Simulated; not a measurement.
Level of theory: DFT PBE, scalar-relativistic, plane waves, PAW. All cells share a 420 eV cutoff and Γ-centred k meshes spaced at most about 0.3 Å⁻¹ (about 0.25 or finer for metals, 2π included). No spin polarisation.

Energies over the elements count from the elements' standard structures at the same level (F₂ as a molecule), with no fitted energy shifts.

All energies are static (0 K, no zero-point motion). Only the structures computed here compete, so a lower one can exist. The cell is a metal run without spin; a magnetic state may lie lower.

A search for Zr₃Si₂F gave 4 distinct relaxed structures. Coordination counts Si or Zr atoms around F (for each partner element, those within 1.25 times its shortest distance or 1.15 times the sum of covalent radii, where it is the nearest in units of that sum or under 1.3; the shortest distance is added where it is long for a bond). Cells relaxed within their symmetry can be saddle points.

**Question.** Which structure of Zr₃Si₂F came out lowest?

**Answer.** The one with space group R-3m (No. 166), reached from: Er2Al3Ga type (R-3m). It has a = 5.985 Å, c = 9.903 Å, 17.1 Å³/atom, no gap on the mesh. Zr is surrounded by 2 F at 2.39 Å, 2 Si at 2.77 Å and 4 Zr at 2.99 Å; Si has 1 Si at 2.28 Å and 3 Zr at 2.77 Å; around F lie 6 Zr at 2.39 Å. Its energy over the elements is −0.78 eV/atom. Whether it is stable depends on the other phases of the system, which aren't compared here. An observed structure of this formula, if there is one, may be missing.

```xyz
6
Lattice="2.9926 1.7278 3.3009 -2.9926 1.7278 3.3009 0.0000 -3.4556 3.3009" Properties=species:S:1:pos:R:3 pbc="T T T"
Zr    1.4963   -0.8639    3.3009
Zr   -1.4963   -0.8639    3.3009
Zr    0.0000    1.7278    3.3009
Si    0.0000    0.0000    1.1379
Si    0.0000    0.0000    8.7647
F     0.0000    0.0000    4.9513
```

**Question.** How much higher is the P6/mmm structure with 27.4 Å³/atom and coordination F 8 (reached from: random cell)?

**Answer.** 1.48 eV/atom. It has no gap on its mesh. It holds Si–Si pairs (shortest 2.37 Å).

**Question.** How much higher is the P-4m2 structure with 18.2 Å³/atom and coordination F 8 from 2.8 Å (reached from: CsLi2I3 type (P-4m2))?

**Answer.** 0.42 eV/atom. It has no gap on its mesh.

Some structure types and database cells were kept out of the candidates from the start, so a known form may be missing.
